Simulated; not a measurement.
An input:

```yaml
crystal:
  lattice:
    - [2.618726465, 0.0, 0.0]
    - [-1.3093632325, 2.2678836443, 0.0]
    - [0.0, 0.0, 4.8388970645]
  atoms:
    - { symbol: Zn, position: [0.3333333333, 0.6666666667, 0.25] }
    - { symbol: Zn, position: [0.6666666667, 0.3333333333, 0.75] }
hamiltonian:
  xc: r2scanh
  pseudopotentials:
    kind: paw
    paw:
      Zn: "pseudopotentials/Zn.paw"
basis:
  ecutwfc: 500
  fft_grid_basis: typed
kpoints:
  mp_grid: { grid: [7, 7, 4], shift: [0, 0, 0] }
magnetization:
  spin_polarized: false
scf:
  occupations: { method: fermi_dirac, width: 0.1 }
```

Terminal output

```
Engine: dft, x86_64-unknown-linux-gnu
Pseudopotentials: kind: paw
Pseudopotential: Zn, paw, valence charge 12, recommended cutoff 500 eV (meta_gga) 
Functional definition: r2SCANh
  parameter a = 0.1
  parameter k0 = 0.174
  parameter k1 = 0.065
  parameter a1 = 4.9479
  exchange = (1 - a)*r2scan_x(k0 = k0, k1 = k1, a1 = a1) + a*exact_x
  correlation = r2scan_c
Crystal: 2 atoms, lattice volume = 28.738 Å³
Basis set: ecut = 500 eV, 737 PW (Γ), exchange–correlation on 80×80×144 points (64 copies of the dense FFT grid, shifted against one another)
Bands: 16, of which v1, the nominal top of the filled ones, is band 12 counted from 1 (11 counted from 0)
Symmetry: 24 space group operations
Space group: P63/mmc (ITA 194), of the structure as read, at distance tolerance 3.1e-5 Å
k-points: 24 of 196
Non-local potential: Zn, projectors of the file, l = 0: 2, l = 1: 2, l = 2: 3, l = 3: 1
PAW form: soft (Blöchl's): semilocal exchange-correlation on the pseudo side does not see the compensation charge
PAW frozen core: Zn, regenerated for the run's functional, and the local potential with it (the file was generated under x = pbe(κ = 0.804, μ = 0.2195149727645171), c = pbe(β = 0.06672455060314922))
PAW one-centre angular grid: Zn, 590 points (default); XC on 261 of its mesh's 2673 points in the sphere
Initial density: superposition of atomic densities (neutral atoms: chi_scale 0, normalization atom), corrected by the library's trained network
Initial wavefunctions: pseudopotential atomic-orbital guess
Functional: x = r2scan, c = r2scan; τ floored in thin density (d = 2e-4 eV/Å³), warm-up for x = 0.9 r2scan + 0.1 exact, c = r2scan; τ floored in thin density (d = 2e-4 eV/Å³)
SCF iter   1: F=—  HF=-6651.430052 eV  |F-HF|=—  |Δ(HF+E_count)|=         —  Δρ=2.32e-2  dr2=7.64e-2  dr2_τ=2.39e-3  ethr=1.77e-3  ⟨swp⟩=11.4  Hψ=2002  notcnv=1
iter 2 solved again at ethr=1.90e-6 eV; its pass at ethr=3.18e-4 eV (dr2=4.55e-4 eV) is discarded
SCF iter   2: F=—  HF=-6651.415436 eV  |F-HF|=—  |Δ(HF+E_count)|=   1.46e-2  Δρ=1.53e-3  dr2=4.58e-4  dr2_τ=3.59e-4  ethr=1.90e-6  ⟨swp⟩=2.5  Hψ=1854  notcnv=0
SCF iter   3: F=—  HF=-6651.412393 eV  |F-HF|=—  |Δ(HF+E_count)|=   3.04e-3  Δρ=2.74e-3  dr2=1.17e-3  dr2_τ=3.08e-6  ethr=1.90e-6  ⟨swp⟩=4.0  Hψ=1264  notcnv=0
SCF iter   4: F=—  HF=-6651.411963 eV  |F-HF|=—  |Δ(HF+E_count)|=   4.30e-4  Δρ=2.00e-4  dr2=4.57e-6  dr2_τ=1.63e-7  ethr=1.90e-6  ⟨swp⟩=3.5  Hψ=914  notcnv=0
SCF iter   5: F=—  HF=-6651.411982 eV  |F-HF|=—  |Δ(HF+E_count)|=   1.85e-5  Δρ=7.14e-5  dr2=9.07e-7  dr2_τ=1.62e-8  ethr=1.90e-8  ⟨swp⟩=4.0  Hψ=1154  notcnv=0
SCF iter   6: F=—  HF=-6651.411982 eV  |F-HF|=—  |Δ(HF+E_count)|=   6.16e-7  Δρ=2.63e-5  dr2=1.11e-7  dr2_τ=3.01e-10  ethr=3.78e-9  ⟨swp⟩=3.8  Hψ=1009  notcnv=0
SCF iter   7: F=—  HF=-6651.411982 eV  |F-HF|=—  |Δ(HF+E_count)|=  2.30e-10  Δρ=1.50e-6  dr2=4.52e-10  dr2_τ=6.16e-11  ethr=4.62e-10  ⟨swp⟩=3.0  Hψ=794  notcnv=0
SCF iter   8: F=—  HF=-6651.411982 eV  |F-HF|=—  |Δ(HF+E_count)|=   3.35e-9  Δρ=3.07e-6  dr2=1.38e-9  dr2_τ=1.64e-11  ethr=1.88e-12  ⟨swp⟩=4.8  Hψ=1304  notcnv=0
SCF iter   9: F=-6651.411982 eV  HF=-6651.411982 eV  |F-HF|=1.46e-11  |Δ(HF+E_count)|=  3.42e-10  Δρ=4.42e-7  dr2=3.50e-11  dr2_τ=6.64e-13  ethr=1.88e-12  ⟨swp⟩=4.0  Hψ=1212  notcnv=0
SCF 1 converged in 9 iterations: F = -6651.411982 eV  dr2 = 3.50e-11
Initial density: handed on by an earlier stage of this run
Initial wavefunctions: those handed on with the density
Functional: x = 0.9 r2scan + 0.1 exact, c = r2scan; τ floored in thin density (d = 2e-4 eV/Å³)
Frozen-core exchange: fock
iter 1 solved again at ethr=9.30e-5 eV; its pass at ethr=1.00e-1 eV (dr2=2.23e-2 eV) is discarded
SCF iter   1: F=—  HF=-6650.192987 eV  |F-HF|=—  |Δ(HF+E_count)|=         —  Δρ=1.26e-2  dr2=2.31e-2  dr2_τ=3.00e-5  ethr=9.30e-5  ⟨swp⟩=4.2  Hψ=1681  notcnv=0
SCF iter   2: F=—  HF=-6650.187197 eV  |F-HF|=—  |Δ(HF+E_count)|=   5.79e-3  Δρ=1.15e-3  dr2=3.55e-4  dr2_τ=8.40e-5  ethr=9.30e-5  ⟨swp⟩=4.0  Hψ=1114  notcnv=0
SCF iter   3: F=—  HF=-6650.186664 eV  |F-HF|=—  |Δ(HF+E_count)|=   5.33e-4  Δρ=1.58e-3  dr2=2.95e-4  dr2_τ=6.80e-7  ethr=1.33e-6  ⟨swp⟩=4.0  Hψ=1248  notcnv=0
SCF iter   4: F=—  HF=-6650.186685 eV  |F-HF|=—  |Δ(HF+E_count)|=   2.16e-5  Δρ=3.82e-4  dr2=1.85e-5  dr2_τ=1.27e-7  ethr=1.23e-6  ⟨swp⟩=2.8  Hψ=716  notcnv=0
SCF iter   5: F=-6650.186684 eV  HF=-6650.186684 eV  |F-HF|=9.62e-8  |Δ(HF+E_count)|=   1.73e-6  Δρ=2.39e-5  dr2=1.67e-7  dr2_τ=6.70e-9  ethr=7.70e-8  ⟨swp⟩=3.7  Hψ=1047  notcnv=0  defer=3
SCF 2 stopped early in 5 iterations: F = -6650.186684 eV  dr2 = 1.67e-7
hybrid outer 1: dexx = +1.001e-3 eV, tail = 2.93e-6 eV
Frozen-core exchange: fock
SCF iter   1: F=—  HF=-6650.186665 eV  |F-HF|=—  |Δ(HF+E_count)|=         —  Δρ=1.45e-5  dr2=4.10e-8  dr2_τ=1.78e-10  ethr=6.11e-8  ⟨swp⟩=6.8  Hψ=1020  notcnv=0
SCF iter   2: F=-6650.186665 eV  HF=-6650.186665 eV  |F-HF|=6.13e-9  |Δ(HF+E_count)|=   6.09e-8  Δρ=7.69e-6  dr2=7.21e-9  dr2_τ=2.46e-10  ethr=1.67e-10  ⟨swp⟩=4.3  Hψ=1281  notcnv=0  defer=3
SCF 3 converged in 2 iterations: F = -6650.186665 eV  dr2 = 7.21e-9
hybrid outer 2: dexx = +1.769e-8 eV, tail = 2.50e-8 eV, Δε = 1.95e-3 eV (about 3.32e-4 eV left of the loop's levels)
hybrid SCF converged: 2 outer / 7 inner (+9 warm-up), last move |dexx| = 1.77e-8 eV, tail = 2.50e-8 eV
Stability not checked: this state was not tested for a lower state beside it, because the functional holds exact exchange (a hybrid, or Hartree-Fock), whose exchange loop this test does not read (fock_operator; see scf.lower_state_search)
Free energy (F): -6650.186665 eV
Frozen-core exchange: fock
Harris-Foulkes:  -6650.186665 eV  (|F-HF|=6.13e-9)
Internal energy: -6650.180848 eV  (E = F + TS)
E sigma→0 (E₀):  -6650.183757 eV
Entropy (-TS):   -0.005817 eV (-2.908 meV/atom)
Fermi energy:    12.076727 eV
--- Per-component energies (eV) ---
  E_band       = 82.151843
  E_kinetic    = 261.498239
  E_local      = -3014.900779  (includes V_loc(G=0)·N_el)
  E_nonlocal   = 1229.911622
  E_hartree    = 1273.303010
  E_xc         = -226.861173
  E_vxc        = -99.820951  (∫ρ·V_xc dr)
  E_exx        = -37.117239  (= α·E_x^exact, valence–valence)
  E_paw        = -3678.743486  (= ΣΔE_a)
  E_vpaw       = -772.544047  (= ΣTr[D̂ρ^β])
  E_aug_tail   = -0.000092  (compensation charges beyond the density's cutoff)
  E_vtau       = 5.641345  (kinetic-family band-sum trace: ∫τ·v_τ [+ j·A + Jᵃ·Aᵃ] dr)
  E_ewald      = -2457.420997
  E_core_change = 0.150047  (= ΣΔE_core)
  E_smearing   = -0.005817  (= −TS)
  E_closure    = -0.000000  (closes the sum)
  Σ components = -6650.186665   (vs F -6650.186665, Δ=-9.09e-13)
--- Band table (eV; the first three rows and the last of 24) ---
  k-point 0: bands = ["-0.2324", "1.6066", "2.3511", "2.6257", "2.6257", "2.6842", "2.6842", "3.0305", "3.0305", "3.2735", "3.2735", "7.3813", "8.4228", "27.2638", "30.8072"]
  k-point 1: bands = ["0.1870", "1.5728", "2.3706", "2.6213", "2.6213", "2.6653", "2.6653", "3.0792", "3.0792", "3.2485", "3.2485", "4.5959", "12.3217", "22.6804", "31.7978"]
  k-point 2: bands = ["1.1622", "1.1622", "2.6325", "2.6325", "2.6325", "2.6325", "2.7353", "2.7353", "3.1749", "3.1749", "3.1749", "3.1749", "17.2381", "17.2381", "32.8239"]
  k-point 23: bands = ["2.2274", "2.2274", "2.4371", "2.4371", "2.6591", "2.6591", "2.9048", "2.9048", "3.3000", "3.3000", "10.4333", "10.4333", "15.3125", "15.3125", "16.0239"]
  guard bands above this table: 1 of the run's 16 bands, where the rule asks 2: the bands that hold charge and the lowest empty level above them stay in the table. The solve was not asked for them (output.publish_guard_bands: true or output.eigenvalues: true publishes all)
```

The run behind this (2 atoms in its input) took 4.7 s (wall time) on 4 threads (processor not recorded). The program was a development build.
